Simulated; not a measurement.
Relaxing caesium (fcc)

Level of theory: DFT, revPBE, plane waves (420 eV) with PAW, scalar-relativistic. (PAW data from PBE, frozen cores regenerated.)

k-point mesh 7×7×7, Fermi-Dirac smearing 0.1 eV, no spin polarisation. Cell and atoms relax.

Starting structure:

```
Cs
1.0
     0.00000    3.80811    3.80811
     3.80811    0.00000    3.80811
     3.80811    3.80811    0.00000
Cs
1
Direct
  0.00000 0.00000 0.00000
```

The pressure at the start is 0.3 GPa. By how much does the volume change?

From 110.45 to 128.75 Å³ per atom, 16.6 %. The final cell has a = 8.015 Å.

How much energy does the relaxation gain?

17.7 meV per atom.

Path of the relaxation (the plane waves are chosen anew near the end, which can shift the energy a little):

```tsv
step	E − E(final) (meV/atom)	V (Å³/atom)	P (GPa)	max force (eV/Å)
0	17.71	110.448	0.34	0.000
1	15.07	111.761	0.31	0.000
2	0.41	126.341	0.04	0.000
3	0.09	128.745	0.01	0.000
4	0.00	128.745	0.01	0.000
```

Run time: the revPBE relaxation behind this took 5.1 s (wall time) on 2 threads of Arm Neoverse N1. The host was shared, so the time is rough. The program was a development build.
